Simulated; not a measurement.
**Equation of state of LuN**

```
CELL_PARAMETERS angstrom
0.00000 2.38079 2.38079
2.38079 0.00000 2.38079
2.38079 2.38079 0.00000
ATOMIC_POSITIONS crystal
Lu 0.00000 0.00000 0.00000
N 0.50000 0.50000 0.50000
```

Conventional cell: a = 4.762 Å, b = 4.762 Å, c = 4.762 Å, α = 90.00°, β = 90.00°, γ = 90.00°. Lu (atom 1) has 6 N at 2.38 Å as nearest neighbours. N (atom 2) has 6 Lu at 2.38 Å as nearest neighbours.

The cell was built from the rocksalt type and relaxed in the same program, and has space group Fm-3m; it needn't be a known or the stable phase.

No spin–orbit coupling, which matters for the heavy atoms here.

Methods: DFT, PBE, all-electron LAPW, scalar-relativistic; DFT, PBE, PAW with the program's default frozen-core files, scalar-relativistic.

For LAPW: a Γ-centred 12×12×12 k mesh, Fermi–Dirac smearing of 0.05 eV, basis error target 0.5 meV/atom, no spin polarisation. PAW takes a cutoff of 420 eV at this cell. The runs share mesh, smearing and spin set-up. Plane-wave (PAW) pressures include the program's estimate of the Pulay term.

The cell above is scaled evenly, with fractional coordinates and shape held.

Question: Estimate the equilibrium volume and bulk modulus that all-electron LAPW gives for this fixed shape.

Answer: V0 = 13.50 Å³/atom, B0 = 170 GPa, B0′ = 4.0, from a third-order Birch–Murnaghan fit to these pressures:
| V/V(cell) | V (Å³/atom) | P, LAPW (GPa) | P, PAW (GPa) |
| --- | --- | --- | --- |
| 0.9405 | 12.692 | 11.84 | 11.85 |
| 0.9700 | 13.090 | 5.56 | 5.55 |
| 1.0000 | 13.495 | 0.06 | 0.03 |
| 1.0300 | 13.900 | -4.68 | -4.71 |
| 1.0600 | 14.304 | -8.75 | -8.79 |

PAW's V0 lies -0.01 % from the all-electron value and its B0 0.3 %. Symmetry fixes shape and coordinates here, so this is the relaxed modulus.

Time and hardware: 10 timed runs behind this (inputs of 2 atoms) took 3.3 to 22 s of wall time each (median 13 s), on one thread of Intel Xeon Platinum 8488C (Sapphire Rapids). Launch command: `dft run input.yaml --threads 1 --pin off --max-ram 2048MiB --backend cpu --events-out ev --progress --plain --runs-dir out`. The hosts were shared with other jobs. The program was a development build.
